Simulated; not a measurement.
**CaS in the CsCl-type structure**

Level of theory: DFT, PBE, scalar-relativistic, no spin polarisation; plane waves to 420 eV with PAW datasets, Γ-centred 10×10×10 mesh, 0.05 eV Gaussian smearing; PAW files: the program's generated set soft_2.

```
Ca S
1.0
     3.48945    0.00000    0.00000
     0.00000    3.48945    0.00000
     0.00000    0.00000    3.48945
Ca S
1 1
Direct
  0.00000 0.00000 0.00000
  0.50000 0.50000 0.50000
```

The start was a prototype's sites filled with these elements. The Crystallography Open Database lists the compound in space group Fm-3m (rock salt), so this is a trial structure.

The cell above was scaled in volume, its shape and atoms being fixed by the lattice's symmetry. Energies are counted from the cell above.

The elastic tensor shows that this structure is mechanically unstable.

| V (Å³/atom) | ΔE (meV/atom) | P from the stress (GPa) |
| --- | --- | --- |
| 20.076 | 12.60 | 3.70 |
| 20.394 | 6.38 | 2.57 |
| 20.819 | 1.44 | 1.18 |
| 21.244 | 0.00 | -0.07 |
| 21.669 | 1.71 | -1.20 |
| 22.094 | 6.27 | -2.22 |
| 22.731 | 17.86 | -3.57 |
| 23.369 | 34.42 | -4.73 |

Q: Do the energies and the pressures agree? Compare −ΔE/ΔV between neighbouring points (1 meV/Å³ = 0.1602 GPa) with the mean of their pressures.

A: 
```
interval (Å³/atom)  −ΔE/ΔV (GPa)  mean P (GPa)
    20.08 to 20.39           3.1           3.1
    20.39 to 20.82           1.9           1.9
    20.82 to 21.24           0.5           0.6
    21.24 to 21.67          -0.6          -0.6
    21.67 to 22.09          -1.7          -1.7
    22.09 to 22.73          -2.9          -2.9
    22.73 to 23.37          -4.2          -4.1
```
They differ by 0.02 GPa at most.

Q: What do the two routes give for V0, B0 and B0′?

A: A third-order Birch–Murnaghan fit of the energies: V0 = 21.22 Å³/atom, B0 = 60 GPa, B0′ = 4.1. A polynomial of P in ln V, with B = −dP/d ln V at P = 0: V0 = 21.22 Å³/atom, B0 = 60 GPa, B0′ = 4.1.

B0·V0 = 59.7 GPa × 21.22 Å³ = 7.91 eV/atom sets the scale: near the minimum ΔE ≈ ½ B0 V0 x², with x = V/V0 − 1, and a pressure of 0.6 GPa squeezes the volume by about 1 %. At the ends of the curve: x = −5.4 % predicts 11.5 meV/atom and the run gives 12.6; x = +10.1 % predicts 40.6 meV/atom and the run gives 34.4. Compression costs more and expansion less than the parabola says, since the crystal stiffens as it shrinks; B0′ measures that.

Cost: 8 of the runs behind this (PBE single point; inputs of 2 atoms) took 0.87 to 6.4 s of wall time each (median 1 s), on 2 threads of Arm Neoverse V1. Launch command: `dft run input.yaml --threads 2 --pin off --max-ram 2662MiB --backend cpu --events-out ev --progress --plain --runs-dir out`. The hosts were shared with other jobs. The program was a development build.
